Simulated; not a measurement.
Trial structures of Ta₂Si₂Ge: starts and ends

These are results of DFT PBE, scalar-relativistic, plane waves, PAW, not measurements. Settings: cutoff 420 eV, Γ-centred meshes spaced at most about 0.3 Å⁻¹, and about 0.25 Å⁻¹ or finer for metals (2π included), Gaussian smearing. No spin polarisation in the final relaxations.

Each guess was relaxed in cell and atoms at zero pressure, within the symmetry of its start. These are static total energies at zero pressure. Coordination counts Si or Ta atoms around Ge (for each partner element, those within 1.25 times its shortest distance or 1.15 times the sum of covalent radii, where it is the nearest in units of that sum or under 1.3; a plus sign parts groups by distance over the sum of covalent radii).

| guess | made from | start group | V start (Å³/atom) | end group | V end (Å³/atom) | coordination at the end | gap on mesh (eV) | E over the lowest end (meV/atom) |
| --- | --- | --- | --- | --- | --- | --- | --- | --- |
| 1 | random cell | P-6m2 | 17.1 | P-6m2 | 17.7 | Ge 2 | 0 | 234 |
| 2 | random cell | P-3m1 | 19.2 | P-3m1 | 16.8 | Ge 6 | 0 | 0 |
| 3 | random cell | P4/mmm | 19.4 | ? | ? | ? | ? | ? |
| 4 | Sr2CoN2 type | I4/mmm | 16.9 | I4/mmm | 19.8 | Ge 2 | 0 | 64 |

Guess 3 as it starts:

```cif
data_structure
_symmetry_space_group_name_H-M 'P4/mmm'
_symmetry_Int_Tables_number 123
_cell_length_a 5.2001
_cell_length_b 5.2001
_cell_length_c 3.5848
_cell_angle_alpha 90.000
_cell_angle_beta 90.000
_cell_angle_gamma 90.000
_cell_volume 96.94
loop_
_atom_site_label
_atom_site_type_symbol
_atom_site_symmetry_multiplicity
_atom_site_Wyckoff_symbol
_atom_site_fract_x
_atom_site_fract_y
_atom_site_fract_z
_atom_site_occupancy
Ta1 Ta 2 e 0.50000 0.00000 0.50000 1
Si1 Si 1 b 0.00000 0.00000 0.50000 1
Si2 Si 1 d 0.50000 0.50000 0.50000 1
Ge1 Ge 1 a 0.00000 0.00000 0.00000 1
```

Q: Predict the end of this guess and its energy over the lowest end.

A: It ends in space group P4/mmm (No. 123), with a = 4.958 Å, c = 4.797 Å, 23.6 Å³/atom and no gap. It lies 0.78 eV/atom over the lowest end, above guess 1 and so the highest of the set. Counting Si or Ta atoms around Ge, this end has Ge 2+8 and the lowest (guess 2) has Ge 6. The lowest (guess 2) holds Si–Si pairs (shortest 2.32 Å); in this end the shortest Si–Si distance is 3.51 Å.

```
Ta Si Ge
1.0
     4.95775    0.00000    0.00000
     0.00000    4.95775    0.00000
     0.00000    0.00000    4.79745
Ta Si Ge
2 2 1
Direct
  0.50000 0.00000 0.50000
  0.00000 0.50000 0.50000
  0.00000 0.00000 0.50000
  0.50000 0.50000 0.50000
  0.00000 0.00000 0.00000
```

The zero of energy is the elements' standard structures at the same level; no fitted shifts are applied.

Q: Is the lowest end bound against the elements?

A: No: its formation energy is +0.04 eV/atom. It can't be a ground state, since the elements alone are lower.

These runs have no spin–orbit coupling, which can matter for Ta. Cells relaxed within their symmetry can be saddle points. A lower structure may well exist outside this small set. Some candidate types were left out of the draw beforehand, so a known form may be missing.

Timing: 4 of the runs behind this (PBE cell relaxation; inputs of 5 atoms) took 97 s to 13 min of wall time each, on one thread of Intel Xeon at 2.5 GHz (Skylake/Cascade Lake). Launch command: `dft run input.yaml --threads 1 --pin off --max-ram 2560MiB --backend cpu --events-out ev --progress --plain --runs-dir out`. The hosts were shared with other jobs. The program was a development build.
